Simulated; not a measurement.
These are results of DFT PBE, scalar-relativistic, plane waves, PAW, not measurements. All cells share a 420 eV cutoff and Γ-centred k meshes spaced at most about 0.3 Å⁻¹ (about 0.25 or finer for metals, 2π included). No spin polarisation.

Each guess is relaxed in cell and atoms at zero pressure, on a coarse mesh first where it starts far from rest and then on a converged one. The steps can't lower the symmetry of the start, but it can rise. Energies are static (0 K, no zero-point motion).

Two unrelaxed guesses for LiSi2N2:

A.

```cif
data_structure
_symmetry_space_group_name_H-M 'Cmmm'
_symmetry_Int_Tables_number 65
_cell_length_a 4.4815
_cell_length_b 7.1696
_cell_length_c 4.5642
_cell_angle_alpha 90.000
_cell_angle_beta 90.000
_cell_angle_gamma 90.000
_cell_volume 146.65
loop_
_atom_site_label
_atom_site_type_symbol
_atom_site_symmetry_multiplicity
_atom_site_Wyckoff_symbol
_atom_site_fract_x
_atom_site_fract_y
_atom_site_fract_z
_atom_site_occupancy
Li1 Li 2 b 0.50000 0.00000 0.00000 1
Si1 Si 4 i 0.50000 0.32039 0.00000 1
N1 N 4 f 0.25000 0.25000 0.50000 1
```

B.

```cif
data_structure
_symmetry_space_group_name_H-M 'P4/mbm'
_symmetry_Int_Tables_number 127
_cell_length_a 6.3989
_cell_length_b 6.3989
_cell_length_c 3.2789
_cell_angle_alpha 90.000
_cell_angle_beta 90.000
_cell_angle_gamma 90.000
_cell_volume 134.26
loop_
_atom_site_label
_atom_site_type_symbol
_atom_site_symmetry_multiplicity
_atom_site_Wyckoff_symbol
_atom_site_fract_x
_atom_site_fract_y
_atom_site_fract_z
_atom_site_occupancy
Li1 Li 2 a 0.00000 0.00000 0.00000 1
Si1 Si 4 g 0.38273 0.88273 0.00000 1
N1 N 4 h 0.17838 0.67838 0.50000 1
```

Question: Which guess leads to the lower structure, and by how much?

Answer: B ends lower, by 35 meV/atom. A: Cmmm at 14.7 Å³/atom → Cmmm at 10.1 Å³/atom; B: P4/mbm at 13.4 Å³/atom → P4/mbm at 14.1 Å³/atom. The shortest distance is 1.96 Å (Si–N) in the end of A and 1.70 Å (Si–N) in the end of B. The end of A and the end of B both hold Si–Si pairs. End of A. Conventional cell: a = 5.252 Å, b = 7.210 Å, c = 2.655 Å. Li has 2 Si at 2.40 Å, 8 N at 2.60 Å, 2 Li at 2.65 Å and 4 Si at 2.89 Å; Si has 4 N at 1.96 Å, 1 Li at 2.40 Å, 1 Si at 2.41 Å, 2 Si at 2.65 Å, 2 Si at 2.88 Å and 2 Li at 2.89 Å; N has 4 Si at 1.96 Å and 4 Li at 2.60 Å. End of B. Conventional cell: a = 6.935 Å, c = 2.935 Å. Around Li lie 4 Si at 2.79 Å, 8 N at 2.90 Å and 2 Li at 2.94 Å; around Si lie 2 N at 1.70 Å, 1 Si at 2.26 Å and 2 Li at 2.79 Å; N has 2 Si at 1.70 Å and 4 Li at 2.90 Å.

Ends held by symmetry can be saddle points. Neither end is the lowest form computed: that has space group Pm (No. 6) and lies 0.47 eV/atom below the better end. In Cmmm an odd number of electrons in the primitive cell allows no gap without spin; a larger cell or a magnetic state could open one. Some candidate types were left out of the draw beforehand, so a known form may be missing.
